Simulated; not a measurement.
A crystal relaxed with r2SCAN has space group P-4m2 (No. 115) and a = 4.261 Å, c = 12.007 Å.

| atom | site | x | y | z |
| --- | --- | --- | --- | --- |
| Xx | 1a | 0.0000 | 0.0000 | 0.0000 |
| Ga | 2g | 0.0000 | 0.5000 | 0.8875 |
| Sb | 2f | 0.5000 | 0.5000 | 0.7584 |
| Ga | 2g | 0.5000 | 0.0000 | 0.6294 |
| Sb | 1d | 0.0000 | 0.0000 | 0.5000 |

The r2SCAN gap is direct at Γ: 0.32 eV. With HSE06 the gap is 0.69 eV and direct, at Γ. With PBE the gap closes, the bands meeting at Γ. Meshes: r2SCAN 6×6×2, HSE06 4×4×2, PBE 6×6×2.

Q: Which element is Xx?
A. P
B. As
C. N
D. Bi

A: B. Xx is As: Ga4Sb3As as one 8-atom ordering (P-4m2) on the zincblende lattice. As has 4 Ga at 2.52 Å; Ga has 2 As at 2.52 Å and 2 Sb at 2.64 Å; Sb has 4 Ga at 2.63–2.64 Å; Ga has 4 Sb at 2.63–2.64 Å; Sb has 4 Ga at 2.64 Å.

These are computed values for a spin-unpolarised cell that may be hypothetical; none is a measurement.

No spin-orbit coupling is included; it can move band edges with weight on the heavy atoms by tenths of an eV.

The meshes of the hybrids are coarse, so their gaps aren't converged to the digits shown.

Wall times with 8 atoms in the input: r2SCAN single point, 15 s; PBE band structure, 18 s; PBE relaxation, 26 s; r2SCAN relaxation, 68 s; HSE06 single point, 2.6 min. They ran on 4 threads of Arm Neoverse V2. Each time covers all that its run computed. The hosts were shared with other jobs. The program was a development build.
